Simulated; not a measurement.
Start of a relaxation of Be3Cd2O3:

```
Be Cd O
1.0
     4.85000    0.00000    0.00000
    -2.42500    4.20022    0.00000
     0.00000    0.00000    4.50000
Be Cd O
3 2 3
Direct
  0.33333 0.00000 0.00000
  0.00000 0.33333 0.00000
  0.66666 0.66666 0.00000
  0.66667 0.33333 0.50000
  0.33333 0.66667 0.50000
  0.33334 0.33334 0.00000
  0.66666 0.00000 0.00000
  0.00000 0.66666 0.00000
```

Level of theory: DFT PBE, scalar-relativistic, plane waves, PAW. Cutoff 420 eV, Gaussian smearing, Γ-centred meshes. Cell and atoms relax first on a coarse mesh, the cell is then made exact in the group found at 0.06 to 0.08 Å, and last on a converged mesh; the steps can't lower the symmetry of their start. No spin polarisation.

A guess keeps its type if space group and coordination stay and the shape of the cell changes little (axis ratios within about 15 %, angles within 6°); the volume may change.

Problem. Does it keep its structure type, or change into something else?

Solution. It doesn't keep its type. The symmetry stays P-62m (No. 189). The volume per atom grows by 56.2 %, from 11.5 to 17.9 Å³. The shortest distance goes from 1.62 Å (Be–O) to 1.56 Å (Be–O). The ratio c/a of the conventional cell changes by a factor of 1.72. Counting neighbours within 15 % of an atom's shortest distance, the start has Be 3, Cd 15, O 3 and the end Be 3, Cd 3, O 3. In detail, at the end Be is surrounded by 3 O at 1.56 Å; Cd is surrounded by 3 Cd at 2.71 Å; O is surrounded by 3 Be at 1.56 Å.

```
Be Cd O
1.0
     4.69283    0.00000    0.00000
    -2.34642    4.06411    0.00000
     0.00000    0.00000    7.50587
Be Cd O
3 2 3
Cartesian
  1.5628 0.0000 0.0000
  -0.7814 1.3534 0.0000
  1.5650 2.7107 0.0000
  2.3464 1.3547 3.7529
  0.0000 2.7094 3.7529
  0.7828 1.3558 0.0000
  3.1273 0.0000 0.0000
  -1.5637 2.7083 0.0000
```

The last run used a 12×12×4 mesh (in the run's order of axes) for its 8-atom cell and Gaussian smearing of 0.10 eV. No dispersion correction is applied, so the spacing and binding between layers, chains or molecules are poorly described. Symmetry constrained the relaxation, so the result can be a saddle point. Another cell of the same search, in P3m1, lies 69 meV/atom lower, so this cell isn't the stable form at this level.

Wall time of the runs with 8 atoms in the input, where recorded: PBE single point (2 runs), 41 to 50 s each; PBE cell relaxation (4 runs), 32 s to 5.3 min each. They ran on one thread of Intel Xeon at 2.7 GHz. Launch command: `dft run input.yaml --threads 1 --pin off --max-ram 2560MiB --backend cpu --events-out ev --progress --plain --runs-dir out`. This isn't a like-for-like benchmark. The hosts were shared, and the program was a development build.
